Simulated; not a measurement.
A set of 12 reactions (carbene extrusion), with CCSD(T)/CBS values in kJ/mol:

| reaction | ΔE |
| --- | --- |
| `C[O][AlH][SH]` → `[CH2]` (triplet) + `[OH][AlH][SH]` | 375.1 |
| `CC(F)OCCF` → `CC(F)OCF` + `[CH2]` (triplet) | 409.4 |
| `CCSC=S` → `CSC=S` + `[CH2]` (triplet) | 440.7 |
| `Cc1ccccn1` → `[CH2]` (triplet) + `c1ccncc1` | 453.1 |
| `N[SiH2]C(F)[TeH]` → `[CH]F` + `N[SiH2][TeH]` | 295.6 |
| `FC/N=C/Cl` → `[CH]F` + `N=CCl` | 370.2 |
| `[GeH3][CH2][TeH]` → `[CH2]` (triplet) + `[GeH3][TeH]` | 367.1 |
| `CC(F)OCCF` → `COC(C)F` + `[CH]F` | 375.8 |
| `CC(F)OCCF` → `COCCF` + `[CH]F` | 433.1 |
| `FC[TeH]` → `[CH]F` + H₂Te | 361.4 |
| `CB1N=C1C` → `CB1C=N1` + `[CH2]` (triplet) | 469.2 |
| `[CH3][AlH][O]C[SiH3]` → `[AlH2][O]C[SiH3]` + `[CH2]` (triplet) | 482.5 |

Computed with an electronic-structure code on PBE0-D4/def2-TZVP structures; ΔE is electronic, products minus reactants. CBS: MP2 limit from def2 TZ/QZ plus the TZ coupled-cluster correction, frozen cores. This one scheme is used for every species. Functionals use def2-TZVPP. B3LYP here is the variant with VWN-RPA as its local correlation; programs differ in this. Triplets are unrestricted, without spin–orbit coupling. def2 core potentials past Kr. For Ge, Te outer-core shells are correlated without core-valence functions, which leaves a few kJ/mol of doubt a bond. Scalar relativity is left out up to krypton. Each species was taken in one conformer, which may not be the lowest.

Question: Give the mean, mean absolute and largest difference (level minus CCSD(T)/CBS, kJ/mol) for: PBE-D4, r2SCAN-D4, PBE0-D4, ωB97X-V, ωB97M-V, r2SCAN, PBE0, B3LYP, MP2/def2-TZVPP, SCS-MP2/def2-TZVPP, CCSD/def2-TZVPP, MP2/def2-QZVPP, MP2/CBS(def2), CCSD/CBS(def2). (An estimate is asked.)

Answer: Computed: 
```
             level   mean  mean absolute  largest
            PBE-D4   10.1           10.8     21.3
         r2SCAN-D4   -4.7           22.1    -34.7
           PBE0-D4    7.1           11.7     28.7
           ωB97X-V    7.5            7.7     17.1
           ωB97M-V   -0.3            3.3     -7.8
            r2SCAN   -6.5           22.3    -36.6
              PBE0    1.5           11.7     23.8
             B3LYP  -15.2           15.2    -30.5
    MP2/def2-TZVPP    9.5           10.1     23.6
SCS-MP2/def2-TZVPP    2.2            2.4      5.7
   CCSD/def2-TZVPP  -17.8           17.8    -24.9
    MP2/def2-QZVPP   14.9           14.9     26.5
     MP2/CBS(def2)   19.0           19.0     31.3
    CCSD/CBS(def2)   -8.4            8.4    -13.7
```

The largest T1 diagnostic in the set is 0.018, for `[CH]F` (customary mark 0.02).

CCSD(T)/CBS is a level of theory with its own doubt, and the functionals carry their triple-zeta basis error, so these figures describe this set and don't rank the functionals.

Wall times of runs on species here (3 to 15 atoms): PBE-D4/def2-TZVPP single point (24 runs), 0.3 to 4.8 s each on 2 to 4 threads, plus one NVIDIA H100 GPU for 2 of the runs; CCSD(T)/def2-QZVPP single point (3 runs), 3 to 8.5 s each on 2 threads; MP2/def2-QZVPP single point (20 runs), 4 to 44 s each on 2 to 4 threads, plus one NVIDIA H100 GPU for 3 of the runs; PBE0-D4/def2-TZVP vibrational analysis (19 runs), 1.5 s to 4.3 min each on 2 to 4 threads, plus one NVIDIA H100 GPU for one of the runs. They ran on various AMD EPYC, Arm Neoverse and Intel Xeon processors (where recorded). Some hosts and some GPUs were shared, and the program was a development build.
